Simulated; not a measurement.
input.yaml

```yaml
crystal:
  lattice:
    - [2.2458594293, -3.7944559407, 0.0]
    - [2.2458594293, 3.7944559407, 0.0]
    - [0.0, 0.0, 4.4748711405]
  atoms:
    - { symbol: Ga, position: [0.8444098679, 0.1555901321, 0.0845715463] }
    - { symbol: Ga, position: [0.6555901321, 0.3444098679, 0.5845715463] }
    - { symbol: Ga, position: [0.1555901321, 0.8444098679, 0.9154284537] }
    - { symbol: Ga, position: [0.3444098679, 0.6555901321, 0.4154284537] }
hamiltonian:
  xc: pbesol
  pseudopotentials:
    kind: paw
    paw:
      Ga: "pseudopotentials/Ga.paw"
basis:
  ecutwfc: 420
  fft_grid_basis: typed
kpoints:
  mp_grid: { grid: [11, 11, 9], shift: [0, 0, 0] }
magnetization:
  spin_polarized: false
scf:
  occupations: { method: fermi_dirac, width: 0.1 }
```

Output

```
Warning: the record states the generating functional pbe (its physics header spells it `PBE`), which answers neither for hamiltonian.xc's functional nor for the pbesol family's — results may be inconsistent (PPs are generated against a specific XC)
Engine: dft, aarch64-unknown-linux-gnu
Pseudopotentials: kind: paw
Pseudopotential: Ga, paw, valence charge 13, recommended cutoff 420 eV (normal) 
Functional definition: PBEsol
  exchange = pbesol_x
  correlation = pbesol_c
Crystal: 4 atoms, lattice volume = 76.268 Å³
Basis set: ecut = 420 eV, 1517 PW (Γ)
Bands: 30, of which v1, the nominal top of the filled ones, is band 26 counted from 1 (25 counted from 0)
Symmetry: 8 space group operations
Space group: Cmce (ITA 64), of the structure as read, at distance tolerance 4.2e-5 Å
k-points: 180 of 1089
Non-local potential: Ga, projectors of the file, l = 0: 2, l = 1: 2, l = 2: 3, l = 3: 1
PAW form: soft (Blöchl's): semilocal exchange-correlation on the pseudo side does not see the compensation charge
PAW frozen core: Ga, regenerated for the run's functional, and the local potential with it (the file was generated under x = pbe(κ = 0.804, μ = 0.2195149727645171), c = pbe(β = 0.06672455060314922))
PAW one-centre angular grid: Ga, 590 points (default); XC on 64 Gauss nodes
Initial density: superposition of atomic densities (neutral atoms: chi_scale 0, normalization atom), corrected by the library's trained network
Initial wavefunctions: pseudopotential atomic-orbital guess
Functional: x = pbesol(κ = 0.804, μ = 0.12345679012345678), c = pbesol(β = 0.046)
SCF iter   1: F=—  HF=-14972.825961 eV  |F-HF|=—  |Δ(HF+E_count)|=         —  Δρ=2.26e-3  dr2=3.21e-3  ethr=1.77e-3  ⟨swp⟩=5.6  Hψ=20120  notcnv=0
SCF iter   2: F=—  HF=-14972.821883 eV  |F-HF|=—  |Δ(HF+E_count)|=   4.08e-3  Δρ=1.19e-3  dr2=1.16e-3  ethr=6.18e-6  ⟨swp⟩=2.0  Hψ=10686  notcnv=0
SCF iter   3: F=—  HF=-14972.821741 eV  |F-HF|=—  |Δ(HF+E_count)|=   1.42e-4  Δρ=5.03e-4  dr2=3.25e-4  ethr=2.22e-6  ⟨swp⟩=1.1  Hψ=5412  notcnv=0
SCF iter   4: F=—  HF=-14972.821686 eV  |F-HF|=—  |Δ(HF+E_count)|=   5.53e-5  Δρ=1.32e-4  dr2=2.72e-5  ethr=6.24e-7  ⟨swp⟩=2.9  Hψ=9710  notcnv=0
SCF iter   5: F=—  HF=-14972.821687 eV  |F-HF|=—  |Δ(HF+E_count)|=   1.57e-6  Δρ=1.13e-4  dr2=5.17e-6  ethr=5.23e-8  ⟨swp⟩=2.0  Hψ=10093  notcnv=0
SCF iter   6: F=—  HF=-14972.821684 eV  |F-HF|=—  |Δ(HF+E_count)|=   3.57e-6  Δρ=4.19e-5  dr2=5.90e-7  ethr=9.95e-9  ⟨swp⟩=2.0  Hψ=10055  notcnv=0
SCF iter   7: F=—  HF=-14972.821684 eV  |F-HF|=—  |Δ(HF+E_count)|=   4.97e-8  Δρ=1.79e-5  dr2=1.22e-7  ethr=1.13e-9  ⟨swp⟩=2.0  Hψ=10098  notcnv=0
SCF iter   8: F=-14972.821684 eV  HF=-14972.821684 eV  |F-HF|=2.44e-8  |Δ(HF+E_count)|=   6.39e-8  Δρ=5.81e-6  dr2=1.32e-8  ethr=1.92e-10  ⟨swp⟩=3.0  Hψ=14386  notcnv=0
SCF 1 converged in 8 iterations: F = -14972.821684 eV  dr2 = 1.32e-8
SCF converged after 8 iterations
Free energy (F): -14972.821684 eV
Harris-Foulkes:  -14972.821684 eV  (|F-HF|=2.44e-8)
Internal energy: -14972.792801 eV  (E = F + TS)
E sigma→0 (E₀):  -14972.807243 eV
Entropy (-TS):   -0.028882 eV (-7.221 meV/atom)
Fermi energy:    9.217392 eV
--- Per-component energies (eV) ---
  E_band       = -170.278650
  E_kinetic    = 462.922957
  E_local      = -7525.003980  (includes V_loc(G=0)·N_el)
  E_nonlocal   = 1695.301543
  E_hartree    = 3529.544646
  E_xc         = -276.088703
  E_vxc        = -234.610759  (∫ρ·V_xc dr)
  E_paw        = -7787.956832  (= ΣΔE_a)
  E_vpaw       = -1627.989858  (= ΣTr[D̂ρ^β])
  E_aug_tail   = -0.000422  (compensation charges beyond the density's cutoff)
  E_ewald      = -5074.963922
  E_core_change = 3.451911  (= ΣΔE_core)
  E_smearing   = -0.028882  (= −TS)
  E_closure    = -0.000000  (closes the sum)
  Σ components = -14972.821684   (vs F -14972.821684, Δ=0.00e0)
```

A run of the calculation behind this (4 atoms in its input) needed 4.8 s of wall time on 4 threads (processor not recorded). The program was a development build.
